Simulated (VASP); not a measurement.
MgTe in VASP 6.6.1, single-point calculation

INCAR

```
NSW = 0
ISMEAR = -1
SIGMA = 0.02
IBRION = -1
EDIFF = 1E-7
GGA = PE
LWAVE = .FALSE.
NBANDS = 11
LASPH = .TRUE.
PREC = Accurate
ISIF = 2
NELM = 120
LCHARG = .FALSE.
ISYM = 0
ENCUT = 520
LREAL = .FALSE.
```

KPOINTS

```
KPOINTS created by Atomic Simulation Environment
0
Gamma
4 4 4
0 0 0
```

POSCAR

```
Mg Te
 1.0000000000000000
     0.0000000000000000    3.2331115452892232    3.2331115452892232
     3.2331115452892232    0.0000000000000000    3.2331115452892232
     3.2331115452892232    3.2331115452892232    0.0000000000000000
 Mg  Te
   1   1
Cartesian
  0.0000000000000000  0.0000000000000000 -0.0000000000000000
  1.6165557726446114  1.6165557726446114  1.6165557726446114
```

The recommended PBE PAW datasets give the neutral cell 8 valence electrons.

Command

```
mpirun -np 1 vasp_std
```

Q: How does this run end, and what does it give?

A: It converged. Results: gap between bands v and c on the k mesh 2.40 eV; least direct gap on the k mesh 2.40 eV; pressure 0.8 GPa. Band v is the last that the valence electrons fill when counted band by band, and c is the next.

OSZICAR

```
N       E                     dE             d eps       ncg     rms          rms(c)
DAV:   1     0.217160415543E+02    0.21716E+02   -0.29360E+03   792   0.542E+02
DAV:   2    -0.508723728970E+01   -0.26803E+02   -0.25978E+02   937   0.796E+01
DAV:   3    -0.655089621946E+01   -0.14637E+01   -0.14614E+01   966   0.209E+01
DAV:   4    -0.657411500244E+01   -0.23219E-01   -0.23218E-01  1012   0.308E+00
DAV:   5    -0.657459572064E+01   -0.48072E-03   -0.48071E-03   968   0.397E-01    0.284E+00
DAV:   6    -0.639458920928E+01    0.18001E+00   -0.31547E-01   861   0.193E+00    0.185E+00
DAV:   7    -0.636854741856E+01    0.26042E-01   -0.20803E-01   918   0.168E+00    0.954E-01
DAV:   8    -0.637244658394E+01   -0.38992E-02   -0.12782E-02   870   0.540E-01    0.206E-01
DAV:   9    -0.637231626660E+01    0.13032E-03   -0.50555E-04   954   0.113E-01    0.876E-02
DAV:  10    -0.637247761197E+01   -0.16135E-03   -0.33803E-04   879   0.848E-02    0.441E-02
DAV:  11    -0.637246679460E+01    0.10817E-04   -0.32257E-05   933   0.212E-02    0.830E-03
DAV:  12    -0.637246889029E+01   -0.20957E-05   -0.68881E-06   888   0.112E-02    0.707E-03
DAV:  13    -0.637246902522E+01   -0.13492E-06   -0.64123E-07   960   0.346E-03    0.225E-03
DAV:  14    -0.637246899833E+01    0.26885E-07   -0.42022E-08   885   0.106E-03
   1 F= -.63724690E+01 E0= -.63724690E+01  d E =-.224770E-11
```

These settings aren't sound, so the numbers aren't properties of the crystal.

On sound settings PBE gives a gap of 2.41 eV on its mesh and a pressure of 0.7 GPa for the intended cell.

Timing: the VASP run behind this (2 atoms in its input) took 33 s (wall time) on one MPI rank of Intel Xeon Platinum 8488C. The host was shared, so the time is rough.
